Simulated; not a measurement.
## SiSn7, before and after

The guess for SiSn7 was made by a generator: random cell by space group and Wyckoff sites (Pm-3m, No. 221). Its size is a rough estimate.

POSCAR.start

```
Si Sn
1.0
     6.35537    0.00000    0.00000
     0.00000    6.35537    0.00000
     0.00000    0.00000    6.35537
Si Sn
1 7
Direct
  0.00000 0.00000 0.00000
  0.00000 0.50000 0.50000
  0.50000 0.00000 0.50000
  0.50000 0.50000 0.00000
  0.50000 0.00000 0.00000
  0.00000 0.50000 0.00000
  0.00000 0.00000 0.50000
  0.50000 0.50000 0.50000
```

These are results of DFT PBE, scalar-relativistic, plane waves, PAW, not measurements. Cutoff 420 eV, Gaussian smearing, Γ-centred meshes. Cell and atoms relax first on a coarse mesh, the cell is then made exact in the group found at 0.06 to 0.08 Å, and last on a converged mesh; the steps can't lower the symmetry of their start. No spin polarisation.

POSCAR.end

```
Si Sn
1.0
     6.06760    0.00000    0.00000
     0.00000    6.06760    0.00000
     0.00000    0.00000    6.06760
Si Sn
1 7
Direct
  0.00000 0.00000 0.00000
  0.00000 0.50000 0.50000
  0.50000 0.00000 0.50000
  0.50000 0.50000 0.00000
  0.50000 0.00000 0.00000
  0.00000 0.50000 0.00000
  0.00000 0.00000 0.50000
  0.50000 0.50000 0.50000
```

The symmetry stays Pm-3m (No. 221). The volume per atom shrinks by 13.0 %, from 32.1 to 27.9 Å³. The shortest distance goes from 3.18 Å (Si–Sn and Sn–Sn) to 3.03 Å (Si–Sn and Sn–Sn).

| Quantity | Value |
| --- | --- |
| Volume per atom | 27.92 Å³ |
| Density | 6.39 g/cm³ |
| Energy over the elements | +0.21 eV/atom |
| Gap on the 6×6×6 mesh of the 8-atom cell | 0 eV (a metal) |

The zero of energy is the elements' standard structures at the same level; no fitted shifts are applied. The references include grey tin. It can't be a ground state, since the elements alone are lower.

The last run used Gaussian smearing of 0.10 eV. A structure relaxed within its symmetry needn't be a true minimum. Another cell of the same search, in P-43m, lies 145 meV/atom lower, so this cell isn't the stable form at this level.

Timing: 3 of the runs behind this (PBE cell relaxation; inputs of 8 atoms) needed 17 s to 2 min of wall time each, on one thread of Intel Xeon Platinum 8259CL (Skylake/Cascade Lake). Launch command: `dft run input.yaml --threads 1 --pin off --max-ram 2560MiB --backend cpu --events-out ev --progress --plain --runs-dir out`. The hosts were shared, so the times are rough. The program was a development build.
